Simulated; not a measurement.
The cell below belongs to a search over invented structures; it isn't taken from experiment.

Input and command of a plane-wave DFT calculation:

```yaml
crystal:
  lattice:
    - [-0.0203071716, -0.0053735395, 3.0417780715]
    - [5.9884696954, 0.0117343888, -0.0406143433]
    - [0.0117343888, 6.008873498, -0.0107470789]
  atoms:
    - { symbol: Al, position: [0.4823230162, 0.2647181231, 0.2309086895] }
    - { symbol: Al, position: [0.5209321627, 0.2376484394, 0.7628830605] }
    - { symbol: Al, position: [0.5229508502, 0.7865661829, 0.2539217877] }
    - { symbol: Al, position: [0.4579908251, 0.7451277621, 0.7607272976] }
    - { symbol: Ru, position: [0.0147973138, -0.0297099393, 0.4932849206] }
    - { symbol: Ru, position: [0.9967072967, 0.0090987602, 0.9903340666] }
    - { symbol: Ru, position: [-0.0325048463, 0.4946223151, 0.4912009216] }
    - { symbol: Ru, position: [1.0368033816, 0.4919283565, 1.0167392558] }
basis:
  ecutwfc: 420
kpoints:
  mp_grid: { grid: [8, 4, 4] }
hamiltonian:
  xc: pbe
scf:
  occupations: { method: gaussian, width: 0.2 }
  lower_state_search: "off"
output:
  forces: true
  stress: true
  eigenvalues: true
relax:
  adjacent_minimum: "off"
  f_tol: 0.025
  max_steps: 60
  cell: { stress_tol: 0.25 }
```

```bash
dft run input.yaml --threads 1 --pin off --max-ram 2048MiB --backend cpu --events-out ev --progress --plain --runs-dir out
```

Processor: Arm Neoverse V1, 1 thread, on a host shared with other jobs.

Task: How long does it run, and how much memory does it take?

Result: About 3.5 min, peak memory 0.5 GiB. It solves 46 bands at 68 k points (after reduction by symmetry) with about 2047 plane waves (on the last cell), in 32 SCF iterations over 5 ionic steps.
